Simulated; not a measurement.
A relaxed cell of Er3O is given with its symmetry left out. The cell was found from a structure generator's guess, not taken from experiment.

All numbers below come from an electronic-structure code, DFT PBE, scalar-relativistic, plane waves, PAW, and for the lanthanide a 4f-in-core norm-conserving potential. Cutoff 770 eV, Γ-centred mesh, Gaussian smearing, no spin polarisation.

```cif
data_structure
_symmetry_space_group_name_H-M 'P 1'
_symmetry_Int_Tables_number 1
_cell_length_a 3.6096
_cell_length_b 3.6096
_cell_length_c 10.0130
_cell_angle_alpha 90.000
_cell_angle_beta 90.000
_cell_angle_gamma 120.000
_cell_volume 112.98
loop_
_atom_site_label
_atom_site_type_symbol
_atom_site_fract_x
_atom_site_fract_y
_atom_site_fract_z
_atom_site_occupancy
Er1 Er 0.00000 0.00000 0.00000 1
Er2 Er 0.66667 0.33333 0.33777 1
Er3 Er 0.66667 0.33333 0.66223 1
O1 O 0.33333 0.66667 0.00000 1
```

The zero of energy is the elements' standard structures at the same level (O₂ as a molecule); no fitted shifts are applied.

(1) What space group does it have?

(2) How far does it lie from the elements in energy?

(3) Is it a metal?

## Answers

(1) P-6m2 (No. 187). Conventional cell: a = 3.610 Å, c = 10.013 Å. Er on a site of symmetry -6m2 is surrounded by 3 O at 2.08 Å, 6 Er at 3.61 Å and 6 Er at 3.97 Å; Er on a site of symmetry 3m has 1 Er at 3.25 Å, 6 Er at 3.61 Å, 3 O at 3.97 Å and 3 Er at 3.97 Å; around O lie 3 Er at 2.08 Å, 6 O at 3.61 Å, 6 Er at 3.97 Å and 3 Er at 4.17 Å.

(2) −1.03 eV/atom.

(3) Yes, bands cross the Fermi level on the 12×12×6 mesh.

The last run used a 12×12×6 mesh (in the run's order of axes) for its 4-atom cell and Gaussian smearing of 0.10 eV. An odd number of valence electrons (the lanthanide is held trivalent, its 4f shell in the core) allows no gap without spin; another valence of the lanthanide, a larger cell or a magnetic state could open one. The cell is a metal run without spin; a magnetic state may lie lower. Symmetry constrained the relaxation, so the result can be a saddle point. Another cell of Er3O relaxed alike, in P6_3/mcm, lies 0.36 eV/atom lower, so this cell isn't the stable form at this level.

The lanthanide is trivalent by construction, without f bands, f moments or other valences. The reference runs of the other elements, and any phases without the lanthanide, used 420 eV, which shifts energies against them by under 10 meV/atom. The lanthanide's reference is the lowest of its hcp, dhcp and fcc cells.

Wall times, where recorded: PBE single point (4 atoms), 7 s; PBE cell relaxation (3 runs, 4 to 8 atoms), 60 s to 4.7 min each. They ran on one thread of Arm Neoverse V1. Launch command: `dft run input.yaml --threads 1 --pin off --max-ram 2560MiB --backend cpu --events-out ev --progress --plain --runs-dir out`. This isn't a like-for-like benchmark. The hosts were shared, and the program was a development build.
